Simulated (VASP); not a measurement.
**GeSe (strained rocksalt), r²SCAN single-point calculation: the unnamed code's output and VASP's**

```yaml
crystal:
  lattice:
    - [0.00000, 2.69845, 2.69845]
    - [2.69845, 0.00000, 2.69845]
    - [2.69845, 2.69845, 0.00000]
  atoms:
    - { symbol: Ge, position: [0.00000, 0.00000, 0.00000] }
    - { symbol: Se, position: [0.50000, 0.50000, 0.50000] }
```

The unnamed code printed

```
SCF 1 converged in 6 iterations: F = -9781.164053 eV  dr2 = 9.10e-9
  greatest PAW one-centre occupation: 1.000 electrons in one spin orbital (limit 2), on the Se atom at site 1 (counted from 0), in its partial waves of l = 2
NSCF: frozen V_eff on 8 k-points
SCF converged after 6 iterations
Free energy (F): -9781.164053 eV
Harris-Foulkes:  -9781.164053 eV  (|F-HF|=5.24e-9)
Internal energy: -9781.164019 eV  (E = F + TS)
E sigma→0 (E₀):  -9781.164036 eV
Entropy (-TS):   -0.000034 eV (-0.017 meV/atom)
Fermi energy:    11.883796 eV
--- Per-component energies (eV) ---
  E_band       = -477.159775
  E_kinetic    = 230.912370
  E_local      = -4328.973848  (includes V_loc(G=0)·N_el)
  E_nonlocal   = -179.708290
  E_hartree    = 2037.738728
  E_xc         = -168.735238
  E_vxc        = -175.681871  (∫ρ·V_xc dr)
  E_paw        = -3953.598986  (= ΣΔE_a)
  E_vpaw       = -108.345285  (= ΣTr[D̂ρ^β])
  E_aug_tail   = -0.000199  (compensation charges beyond the density's cutoff)
  E_vtau       = 9.158693  (kinetic-family band-sum trace: ∫τ·v_τ [+ j·A + Jᵃ·Aᵃ] dr)
  E_ewald      = -3415.948021
  E_core_change = -2.850536  (= ΣΔE_core)
  E_smearing   = -0.000034  (= −TS)
  E_closure    = -0.000000  (closes the sum)
  Σ components = -9781.164053   (vs F -9781.164053, Δ=0.00e0)
--- Forces (eV/Å), atoms counted from 1 ---
  atom   1  Ge    -0.00000000     0.00000000    -0.00000000
  atom   2  Se     0.00000000    -0.00000000     0.00000000
  max |Σ_I F_I| component: 2.96e-31 eV/Å
--- Stress (GPa, compression-positive) ---
        9.879957       0.000000      -0.000000
        0.000000       9.879957       0.000000
       -0.000000      -0.000000       9.879957
  P = ⅓ Tr σ = 9.8800 GPa (98.800 kbar)
--- Band table (eV; the first three rows and the last of 29) ---
  k-point 0: bands = ["-37.8373", "-37.8373", "-37.8321", "-37.8321", "-37.8321", "-14.3782", "-14.3782", "-14.3678", "-14.3678", "-14.3678", "-5.1617", "6.6842", "8.6119", "8.6119", "8.6119", "16.2562", "16.2562", "16.2562", "17.6971"]
  k-point 1: bands = ["-37.8373", "-37.8373", "-37.8320", "-37.8320", "-37.8320", "-14.3789", "-14.3789", "-14.3677", "-14.3669", "-14.3669", "-4.9700", "5.3328", "8.6205", "8.6205", "9.6230", "15.1908", "15.1908", "15.4159", "17.8101"]
  k-point 2: bands = ["-37.8373", "-37.8373", "-37.8319", "-37.8318", "-37.8318", "-14.3810", "-14.3810", "-14.3672", "-14.3642", "-14.3642", "-4.4252", "3.3263", "8.6773", "8.6773", "10.6835", "13.6164", "13.6164", "14.0740", "18.5292"]
  k-point 28: bands = ["-37.8375", "-37.8371", "-37.8317", "-37.8317", "-37.8312", "-14.3944", "-14.3786", "-14.3643", "-14.3643", "-14.3557", "-2.6092", "2.3480", "4.8482", "4.8482", "10.5405", "12.7982", "17.6927", "17.6927", "19.7720"]
```

Datasets and cutoffs are each program's own. VASP's cell holds 20 valence electrons and the unnamed code's 30. The unnamed code's stress includes a Pulay correction; VASP's doesn't.

What does VASP give for the same cell and level of theory?

gap between bands v and c 0.07 eV; least direct gap 0.19 eV; pressure 9.8 GPa.

From OUTCAR

```
k-points           NKPTS =     29   k-points in BZ     NKDIM =     29   number of bands    NBANDS=     17

   NELECT =      20.0000    total number of electrons

   dimension x,y,z NGX =    28 NGY =   28 NGZ =   28
   dimension x,y,z NGXF=    56 NGYF=   56 NGZF=   56

  energy-cutoff  :      520.00
  volume of cell :       39.30
      direct lattice vectors                 reciprocal lattice vectors
     0.000000000  2.698454943  2.698454943    -0.185291217  0.185291217  0.185291217
     2.698454943  0.000000000  2.698454943     0.185291217 -0.185291217  0.185291217
     2.698454943  2.698454943  0.000000000     0.185291217  0.185291217 -0.185291217

 k-points in reciprocal lattice and weights: KPOINTS created by Atomic Simulation Env
   0.00000000  0.00000000  0.00000000       0.002
   0.12500000  0.00000000  0.00000000       0.016
   0.25000000  0.00000000  0.00000000       0.016
   0.37500000  0.00000000  0.00000000       0.016
   0.50000000  0.00000000  0.00000000       0.008
   0.12500000  0.12500000  0.00000000       0.012
   0.25000000  0.12500000  0.00000000       0.047
   0.37500000  0.12500000  0.00000000       0.047
   ...

 E-fermi :   6.8780

 k-point     1 :       0.0000    0.0000    0.0000
  band No.  band energies     occupation
      1     -19.4202      2.00000
      2     -19.4202      2.00000
      3     -19.4078      2.00000
      4     -19.4078      2.00000
      5     -19.4078      2.00000
      6     -10.1643      2.00000
      7       1.6737      2.00000
      8       3.6078      2.00000
      9       3.6078      2.00000
     10       3.6078      2.00000
     11      11.2504      0.00000
     12      11.2504      0.00000
     13      11.2504      0.00000
     14      12.6919      0.00000
     15      12.6919      0.00000
     16      12.6919      0.00000
     17      15.3382      0.00000

 k-point     2 :       0.1250    0.0000    0.0000
  band No.  band energies     occupation
      1     -19.4208      2.00000
      2     -19.4208      2.00000
      3     -19.4076      2.00000
      4     -19.4068      2.00000
      5     -19.4068      2.00000
      6      -9.9727      2.00000
      7       0.3251      2.00000
      8       3.6168      2.00000
      9       3.6168      2.00000
     10       4.6172      2.00000
     11      10.1859      0.00000
     12      10.1860      0.00000
     13      10.4087      0.00000
     14      12.8039      0.00000
     15      13.1758      0.00000
     16      13.1758      0.00000
     17      16.8324      0.00000

 k-point     3 :       0.2500    0.0000    0.0000
  band No.  band energies     occupation
      1     -19.4227      2.00000
      2     -19.4227      2.00000
      3     -19.4071      2.00000
      4     -19.4042      2.00000
      5     -19.4042      2.00000
      6      -9.4282      2.00000
      7      -1.6794      2.00000
      8       3.6745      2.00000
      9       3.6745      2.00000
     10       5.6778      2.00000
     11       8.6127      0.00000
     12       8.6127      0.00000
     13       9.0663      0.00000
     14      13.5206      0.00000
     15      14.4953      0.00000
     16      14.4953      0.00000
     17      19.7782      0.00000

 k-point     4 :       0.3750    0.0000    0.0000
  band No.  band energies     occupation
      1     -19.4248      2.00000
      2     -19.4248      2.00000
      3     -19.4067      2.00000
      4     -19.4013      2.00000
      5     -19.4013      2.00000
      6      -8.6759      2.00000
      7      -3.4184      2.00000
      8       3.8021      2.00000
      9       3.8021      2.00000
     10       6.3379      2.00000
     11       7.4389      0.00000
     12       7.4390      0.00000
     13       7.9237      0.00000
     14      15.2356      0.00000
     15      16.5384      0.00000
     16      16.5384      0.00000
     17      20.5888      0.00000

 k-point     5 :       0.5000    0.0000    0.0000
  band No.  band energies     occupation
      1     -19.4257      2.00000
      2     -19.4257      2.00000
      3     -19.4065      2.00000
      4     -19.4001      2.00000
      5     -19.4001      2.00000
      6      -8.2288      2.00000
      7      -4.2097      2.00000
      8       3.8872      2.00000
      9       3.8873      2.00000
     10       6.7816      1.98397
     11       6.9883      0.00802
     12       6.9883      0.00801
     13       7.2573      0.00000
     14      17.0949      0.00000
     15      18.6146      0.00000
     16      18.7798      0.00000
     17      18.7798      0.00000

 ...

  Total        2.4039942      2.4039942      2.4039942     -0.0000000     -0.0000000      0.0000000
  in kB       98.0095722     98.0095722     98.0095722     -0.0000000     -0.0000000      0.0000000
  external PRESSURE =      98.0095722 kB  Pullay stress =       0.0000000 kB

 POSITION                                       TOTAL-FORCE (eV/Angst)
 -----------------------------------------------------------------------------------
      0.00000      0.00000      0.00000         0.000000     -0.000000      0.000000
      2.69845      2.69845      2.69845        -0.000000      0.000000     -0.000000
 -----------------------------------------------------------------------------------
    total drift:                               -0.000000      0.000000      0.000000

  FREE ENERGIE OF THE ION-ELECTRON SYSTEM (eV)
  ---------------------------------------------------
  free  energy   TOTEN  =       -28.3194496364 eV

  energy  without entropy=      -28.3194187243  energy(sigma->0) =      -28.31943418
```

Time and hardware: the r2SCAN single point behind this (2 atoms in its input) needed 56 s (wall time) on one MPI rank of Intel Xeon Platinum 8488C. Launch command: `mpirun -np 1 vasp_std`. The host was shared, so the time is rough.
